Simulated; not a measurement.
All numbers below come from DFT PBE, scalar-relativistic, plane waves, PAW. All cells share a 420 eV cutoff and Γ-centred k meshes spaced about 0.3 Å⁻¹ or finer (0.25 for metals, 2π included). Collinear spin where magnetic atoms keep a moment.

These are static total energies at zero pressure.

Two forms of InCo₃N₄ were relaxed alike.

A. (ferromagnetic moments up to 2.0 μB)

```yaml
crystal:
  lattice:
    - [5.10000, 0.00000, 0.00000]
    - [0.00000, 5.10000, 0.00000]
    - [0.00000, 0.00000, 4.67967]
  atoms:
    - { symbol: In, position: [0.00000, 0.00000, 0.00000] }
    - { symbol: Co, position: [0.50000, 0.00000, 0.00000] }
    - { symbol: Co, position: [0.00000, 0.50000, 0.00000] }
    - { symbol: Co, position: [0.50000, 0.50000, 0.00000] }
    - { symbol: N, position: [0.00000, 0.50000, 0.37638] }
    - { symbol: N, position: [0.50000, 0.00000, 0.62362] }
    - { symbol: N, position: [0.00000, 0.50000, 0.62362] }
    - { symbol: N, position: [0.50000, 0.00000, 0.37638] }
```

B. (ferromagnetic moments up to 0.7 μB)

```yaml
crystal:
  lattice:
    - [2.71633, 0.00000, 0.00000]
    - [0.00000, 2.71633, 0.00000]
    - [0.00000, 0.00000, 14.68821]
  atoms:
    - { symbol: In, position: [0.50000, 0.50000, 0.00000] }
    - { symbol: Co, position: [0.50000, 0.50000, 0.19271] }
    - { symbol: Co, position: [0.50000, 0.50000, 0.50000] }
    - { symbol: Co, position: [0.50000, 0.50000, 0.80729] }
    - { symbol: N, position: [0.00000, 0.00000, 0.80568] }
    - { symbol: N, position: [0.00000, 0.00000, 0.19432] }
    - { symbol: N, position: [0.00000, 0.00000, 0.45553] }
    - { symbol: N, position: [0.00000, 0.00000, 0.54447] }
```

Task: Which is lower in energy, and by how much?

Result: A is lower, by 0.35 eV/atom. A has space group P4/mmm (No. 123), 15.2 Å³/atom and no gap on its mesh; B has space group P4/mmm (No. 123), 13.5 Å³/atom and no gap. Counting N atoms around Co and In (those within 1.25 times the shortest such distance or 1.15 times the sum of covalent radii; the shortest distance is added where it is long for a bond; a slash parts the counts of unlike sites), A has In 8 from 3.1 Å, Co 2/8 from 3.1 Å and B has In 8 from 3.4 Å, Co 4/8. A and B both hold N–N pairs. Even the lower one lies +0.38 eV/atom against the reference forms of the elements (uncorrected), so neither is stable at this level. In A, around In lie 4 Co at 2.55 Å; Co on a site of symmetry mmm is surrounded by 2 N at 1.76 Å, 2 Co at 2.55 Å and 2 In at 2.55 Å; N has 1 N at 1.16 Å and 1 Co at 1.76 Å; 1 more site not described. In B, In is surrounded by 4 In at 2.72 Å and 2 Co at 2.83 Å; Co on a site of symmetry 4mm is surrounded by 4 N at 1.92 Å, 4 Co at 2.72 Å and 1 In at 2.83 Å; N on its first site has 4 Co at 1.92 Å; 2 more sites not described. Both come from trial cells of a structure search.

No dispersion correction is applied, so the spacing and binding between layers, chains or molecules are poorly described (P4/mmm at 13.5 Å³/atom), and this can change margins and order among such cells. The magnetic state reached may not be the lowest. Cells relaxed within their symmetry can be saddle points. Some candidate types were left out of the draw beforehand, so a known form may be missing.

Of two of the runs behind this (PBE cell relaxation; inputs of 8 atoms), the shorter took 5.5 min of wall time and the longer 22 min, on one thread of Arm Neoverse V2. Launch command: `dft run input.yaml --threads 1 --pin off --max-ram 2560MiB --backend cpu --events-out ev --progress --plain --runs-dir out`. The hosts were shared, so the times are rough. The program was a development build.
